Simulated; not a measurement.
**Band table of TiS**

```
CELL_PARAMETERS angstrom
3.22079 0.00000 0.00000
-1.61039 2.78929 0.00000
0.00000 0.00000 3.18508
ATOMIC_POSITIONS crystal
Ti 0.66667 0.33333 0.00000
S 0.00000 0.00000 0.50000
```

The cell comes from a relaxation on PAW files under the same functional, begun from a database entry that needn't be the ground state.

Computed with an electronic-structure code; functional PBEsol, scalar-relativistic. Settings: a Γ-centred 15×15×13 k mesh, Fermi–Dirac smearing of 0.05 eV, no spin polarisation. Methods: LAPW: all electrons, basis error target 0.5 meV/atom.

Path points, in fractions of the reciprocal vectors: Γ (0.000, 0.000, 0.000), M (0.500, 0.000, 0.000), K (0.333, 0.333, 0.000), A (0.000, 0.000, 0.500), L (0.500, 0.000, 0.500), H (0.333, 0.333, 0.500). Levels in eV from the Fermi level; bands 9 to 15, counted from the lowest band of the run. The gap is zero, the pressure 0.01 GPa.

```
# k(1/Å) point b9 b10 b11 b12 b13 b14 b15
0.000 Γ -15.92 -3.14 -3.14 -2.71 -2.27 1.39 1.39
0.161 - -15.85 -3.49 -3.13 -2.79 -2.13 1.36 1.52
0.322 - -15.64 -4.25 -3.09 -2.99 -1.90 1.29 1.86
0.483 - -15.32 -5.17 -3.23 -3.04 -1.70 1.18 1.73
0.644 - -14.92 -6.09 -3.47 -3.00 -1.65 1.06 1.62
0.805 - -14.51 -6.89 -3.66 -2.97 -1.75 0.96 1.86
0.965 - -14.18 -7.46 -3.77 -2.96 -1.89 0.90 2.24
1.126 M -14.06 -7.67 -3.81 -2.96 -1.95 0.87 2.30
1.219 - -14.05 -7.64 -3.81 -3.23 -1.71 0.81 2.23
1.312 - -14.02 -7.56 -3.80 -3.74 -1.28 0.66 2.05
1.405 - -13.97 -7.43 -4.31 -3.79 -0.82 0.47 1.82
1.498 - -13.91 -7.25 -4.88 -3.77 -0.36 0.28 1.59
1.591 - -13.86 -7.03 -5.39 -3.76 0.08 0.14 1.39
1.684 - -13.81 -6.80 -5.82 -3.76 0.05 0.47 1.24
1.777 K -13.79 -6.67 -6.02 -3.76 0.02 0.65 1.25
1.962 - -13.89 -6.89 -5.50 -3.75 0.13 0.26 1.01
2.148 - -14.19 -6.82 -4.70 -3.70 -0.36 0.39 0.99
2.334 - -14.65 -6.31 -3.92 -3.56 -0.96 0.72 1.16
2.520 - -15.14 -5.48 -3.37 -3.34 -1.44 1.02 1.48
2.706 - -15.55 -4.49 -3.14 -3.06 -1.80 1.23 1.98
2.891 - -15.83 -3.58 -3.12 -2.81 -2.10 1.35 1.56
3.077 Γ -15.92 -3.14 -3.14 -2.71 -2.27 1.39 1.39
3.218 - -15.86 -3.48 -3.11 -3.11 -1.61 1.18 1.18
3.359 - -15.69 -4.51 -3.02 -3.02 -0.86 0.76 0.76
3.500 - -15.42 -5.55 -2.90 -2.90 -0.15 0.36 0.36
3.641 - -15.09 -6.52 -2.76 -2.76 0.07 0.07 0.53
3.782 - -14.75 -7.33 -2.66 -2.66 -0.06 -0.06 1.17
3.923 - -14.49 -7.88 -2.60 -2.60 -0.07 -0.07 1.64
4.063 A -14.39 -8.08 -2.58 -2.58 -0.05 -0.05 1.83
4.224 - -14.35 -8.00 -2.80 -2.71 -0.16 0.03 1.87
4.385 - -14.26 -7.78 -3.39 -3.02 -0.42 0.27 1.85
4.546 - -14.12 -7.44 -4.19 -3.41 -0.68 0.64 1.89
4.707 - -13.95 -7.07 -5.01 -3.76 -0.84 1.10 2.05
4.868 - -13.77 -6.74 -5.71 -4.04 -0.84 1.60 2.29
5.029 - -13.64 -6.52 -6.18 -4.22 -0.72 2.01 2.40
5.190 L -13.59 -6.44 -6.34 -4.28 -0.64 2.17 2.41
5.283 - -13.58 -6.43 -6.35 -4.31 -0.63 2.21 2.41
5.376 - -13.56 -6.41 -6.38 -4.40 -0.58 2.30 2.42
5.468 - -13.53 -6.43 -6.37 -4.51 -0.51 2.35 2.54
5.561 - -13.50 -6.49 -6.33 -4.63 -0.40 2.33 2.56
5.654 - -13.47 -6.55 -6.29 -4.73 -0.29 2.30 2.56
5.747 - -13.44 -6.61 -6.27 -4.79 -0.19 2.26 2.57
5.840 H -13.43 -6.63 -6.26 -4.81 -0.15 2.24 2.57
6.026 - -13.48 -6.51 -6.31 -4.73 -0.33 2.30 2.53
6.212 - -13.62 -6.50 -6.09 -4.50 -0.67 2.22 2.35
6.397 - -13.83 -6.84 -5.40 -4.14 -0.86 1.50 2.16
6.583 - -14.04 -7.27 -4.52 -3.68 -0.78 0.87 1.95
6.769 - -14.22 -7.68 -3.60 -3.17 -0.50 0.37 1.85
6.955 - -14.34 -7.98 -2.87 -2.75 -0.19 0.06 1.89
7.141 A -14.39 -8.08 -2.58 -2.58 -0.05 -0.05 1.83
```

Cost: the run behind this (2 atoms in its input) took 56 s on one thread of Arm Neoverse V1, with a peak memory of 0.45 GiB. The command was `dft run input.yaml --threads 1 --pin off --max-ram 2048MiB --backend cpu --events-out ev --progress --plain --runs-dir out`. The host was shared, so the time is rough. The program was a development build.
